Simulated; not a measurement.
**Calculated coordination and 39K quadrupole coupling for K₂CO₃ under strain**

Cell: a Materials Project structure (computed, not necessarily an observed phase), relaxed with PBE at fixed cell and then changed (z compressed by 4 %).

```
CELL_PARAMETERS angstrom
5.74213 0.00000 0.00000
-2.87106 4.97283 0.00000
0.00000 0.00000 6.54323
ATOMIC_POSITIONS crystal
K 0.66667 0.33333 0.75000
K 0.33333 0.66667 0.25000
K 0.00000 0.00000 0.50000
K 0.00000 0.00000 0.00000
C 0.33333 0.66667 0.75000
C 0.66667 0.33333 0.25000
O 0.59435 0.79717 0.75000
O 0.40565 0.20283 0.25000
O 0.79717 0.59435 0.25000
O 0.20283 0.79717 0.75000
O 0.20283 0.40565 0.75000
O 0.79717 0.20283 0.25000
```

Atom numbers follow the list; atoms alike are taken as one site, whose name carries the number of the first.

The numbers come from a DFT calculation (PBE, plane waves and PAW, scalar-relativistic, 420 eV cutoff, Γ-centred 4×4×4 k-points, Fermi–Dirac smearing 0.02 eV).

Q(39K) = 60.30 mb.

Problem. Rank these K sites by |C_Q|, smallest first.
A. K3: 6 O at 2.60 Å
B. K1: 6 O at 2.89 Å

Solution. A (0.240 MHz, η = 0.00), B (5.87 MHz, η = 0.00).

An axis of threefold or higher order runs through K3 and K1, so V_zz lies along it and η is zero. Like point charges on the first shell alone (each adding as 1/d³) would give the same order.

Timing: the run behind this (12 atoms in its input) took 10 s of wall time on one thread of Arm Neoverse V1. Command: `dft run input.yaml --threads 1 --pin off --max-ram 3072MiB --backend cpu --events-out ev --progress --plain --runs-dir out`. The host was shared, and the program was a development build.
